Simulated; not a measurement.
Input and command of a calculation (plane waves; scalar-relativistic PAW potentials unless the input names others):

```yaml
crystal:
  lattice:
    - [4.1429790766, 0.0, 0.0]
    - [-2.0714895383, 3.5879251277, 0.0]
    - [0.0, 0.0, 3.6101860661]
  atoms:
    - { symbol: Xx, position: [0.3333333333, 0.6666666667, 0.5] }
    - { symbol: Cu, position: [0.6666666667, 0.3333333333, 0.5] }
    - { symbol: Te, position: [0.0, 0.0, 0.0] }
basis:
  ecutwfc: 420
kpoints:
  mp_grid: { grid: [15, 15, 14] }
hamiltonian:
  xc: pbe
scf:
  occupations: { method: gaussian, width: 0.1 }
  max_iter: 50
output:
  forces: true
  eigenvalues: true
  stress: true
```

```bash
dft run input.yaml --threads 1 --pin off --max-ram 2560MiB --backend cpu --events-out ev --progress --plain --runs-dir out
```

Question: Will this input run?

Answer: The program refuses it, because of an unknown element (crystal.atoms[0].symbol: "Cu" → "Xx"). With the sound run's settings it is accepted.

Abridged log:
```
Error: YAML parse error: error: line 7 column 17: `Xx` is not an element symbol (H … Og, case-exact)
 --> <input>:7:17
  |
5 |     - [0.0, 0.0, 3.6101860661]
6 |   atoms:
7 |     - { symbol: Xx, position: [0.3333333333, 0.6666666667, 0.5] }
  |                 ^ `Xx` is not an element symbol (H … Og, case-exact)
8 |     - { symbol: Cu, position: [0.6666666667, 0.3333333333, 0.5] }
9 |     - { symbol: Te, position: [0.0, 0.0, 0.0] }
  |
```